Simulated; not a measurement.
Li started on a Ti site in cubic perovskite SrTiO3, 40 atoms, charge −1

All numbers come from an electronic-structure code (PAW, plane waves, no spin–orbit coupling) at the single k point (¼, ¼, ¼) without its symmetry partners. The atoms were relaxed with PBEsol in a fixed cell; other functionals are single points on those atoms unless said otherwise. The valence top and gap of the host come from its small cell on a dense mesh, with the band extrema sought between the mesh points, lined up by the mean potential, PBEsol gap 1.85 eV, r²SCAN gap 2.29 eV. The charge correction uses an assumed dielectric constant of 300.

Cell: a = 7.783 Å, b = 7.783 Å, c = 7.783 Å, α = 90.00°, β = 90.00°, γ = 90.00°.

Nearest atoms after relaxation, from the placed atom (for vacancies from the middle of the vacant sites): O at 1.99 Å, O at 1.99 Å, O at 1.99 Å, O at 2.02 Å, O at 2.02 Å, O at 2.02 Å, Sr at 3.26 Å, Sr at 3.26 Å.

Chemical potentials μ are those of reference phases of the elements at zero temperature by the same functional (the usual solids, diamond for C, grey Sn, and the molecules H2, N2, O2, F2, Cl2, Br2 and S8).

```
functional  E(defect) − E(host) − Σ nμ + q·E_VBM (eV)  monopole (eV)  alignment (eV)  formation energy at E_F = VBM (eV)  moment (μB)                            wall time, shared host
    PBEsol                                       9.22           0.01            0.11                                9.34          2.0  4.2 min on 7 threads of Neoverse-V2 (relaxation)
    r²SCAN                                      10.07           0.01            0.11                               10.19          2.0                  36 s on 7 threads of Neoverse-V2
```

Task: How does the monopole term follow by hand for this cubic cell?

Result: q²·α·e²/(4πε₀)/(2εL) with the Madelung constant α = 2.837 and e²/4πε₀ = 14.40 eV·Å: 1 × 2.837 × 14.40 / (2 × 300 × 7.783) = 0.01 eV.

The charge may sit partly in a band of the host, at the cell's one k point and not at the band edge; then the formation energy is too high and the charge correction doesn't apply as it stands.

PBEsol tends to spread a hole over several anions where a hybrid would trap it on one, and single points on PBEsol atoms lack that distortion.

All elements are taken at their own reference at once; growth conditions shift these energies, within the limits that competing phases set.

The ideal cubic host may itself distort, and that gain is in these energies.

One k point and a cell of this size can leave errors of several tenths of an eV in such numbers.
